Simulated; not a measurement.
The calculation used an electronic-structure code, DFT PBE, scalar-relativistic, plane waves, PAW. All cells share a 420 eV cutoff and Γ-centred k meshes spaced at most about 0.3 Å⁻¹ (about 0.25 or finer for metals, 2π included). No spin polarisation in the final relaxations.

Each of these unrelaxed guesses is relaxed in cell and atoms within its symmetry. A guess keeps its type if space group and coordination stay and the shape of the cell changes little (axis ratios within about 15 %, angles within 6°); the volume may change.

1. Zr2CuSi2

Space group P4/mmm (No. 123). a = 3.953 Å, b = 3.953 Å, c = 5.428 Å, α = 90.00°, β = 90.00°, γ = 90.00°
```tsv
atom	site	symmetry	x	y	z
Zr	2e	mmm.	0.5000	0.0000	0.5000
Si	2h	4mm	0.5000	0.5000	0.8028
Cu	1a	4/mmm	0.0000	0.0000	0.0000
```

2. Mg3Zn2S5

Space group I4/mmm (No. 139). a = 3.828 Å, b = 3.828 Å, c = 27.069 Å, α = 90.00°, β = 90.00°, γ = 90.00°
```json
{"atom": "Mg", "site": "4e", "symmetry": "4mm", "x": "0.5000", "y": "0.5000", "z": "0.2000"}
{"atom": "Mg", "site": "2b", "symmetry": "4/mmm", "x": "0.5000", "y": "0.5000", "z": "0.0000"}
{"atom": "Zn", "site": "4e", "symmetry": "4mm", "x": "0.5000", "y": "0.5000", "z": "0.4000"}
{"atom": "S", "site": "4e", "symmetry": "4mm", "x": "0.5000", "y": "0.5000", "z": "0.3000"}
{"atom": "S", "site": "4e", "symmetry": "4mm", "x": "0.0000", "y": "0.0000", "z": "0.4000"}
{"atom": "S", "site": "2a", "symmetry": "4/mmm", "x": "0.0000", "y": "0.0000", "z": "0.0000"}
```

3. TiSiTe4

Space group P6mm (No. 183). a = 4.344 Å, b = 4.344 Å, c = 10.001 Å, α = 90.00°, β = 90.00°, γ = 120.00°
```csv
atom,site,symmetry,x,y,z
Ti,1a,6mm,0.0000,0.0000,0.8737
Si,1a,6mm,0.0000,0.0000,0.4405
Te,2b,3m.,0.3333,0.6667,0.4233
Te,2b,3m.,0.3333,0.6667,0.9329
```

Q: Which guesses survive the relaxation?

A: Guesses 1 and 2 keep their type.

```json
{"guess": "1", "kept": "yes", "start group": "P4/mmm", "end group": "P4/mmm", "V start (Å³/atom)": "17.0", "V end": "20.3", "b/a and c/a, end over start": "1.00, 0.96", "nearest neighbours start": "Cu 16, Si 1, Zr 8", "nearest neighbours end": "Cu 16, Si 1, Zr 8"}
{"guess": "2", "kept": "yes", "start group": "I4/mmm", "end group": "I4/mmm", "V start (Å³/atom)": "19.8", "V end": "17.4", "b/a and c/a, end over start": "1.00, 1.00", "nearest neighbours start": "Mg 6, S 6, Zn 6", "nearest neighbours end": "Mg 6, S 6, Zn 6"}
{"guess": "3", "kept": "no", "start group": "P6mm", "end group": "P6mm", "V start (Å³/atom)": "27.2", "V end": "28.9", "b/a and c/a, end over start": "1.00, 0.62", "nearest neighbours start": "Si 6, Te 6, Ti 6", "nearest neighbours end": "Si 1, Te 6, Ti 1"}
```

Neighbours count within 15 % of an atom's shortest distance; end groups are read at 0.02 Å (0.05 Å in metals).

No dispersion correction is applied, so the spacing and binding between layers, chains or molecules are poorly described (TiSiTe4 P6mm). These runs have no spin–orbit coupling, which can matter for Te. Cells relaxed within their symmetry can be saddle points.

Run times: 3 of the runs behind this (PBE cell relaxation; inputs of 5 to 10 atoms) needed 51 s to 3.2 min of wall time each, on 1 to 4 threads of Arm Neoverse N1 or Arm Neoverse V2. Launch command of the longest: `dft run input.yaml --threads 1 --pin off --max-ram 2560MiB --backend cpu --events-out ev --progress --plain --runs-dir out`. The hosts were shared with other jobs. The program was a development build.
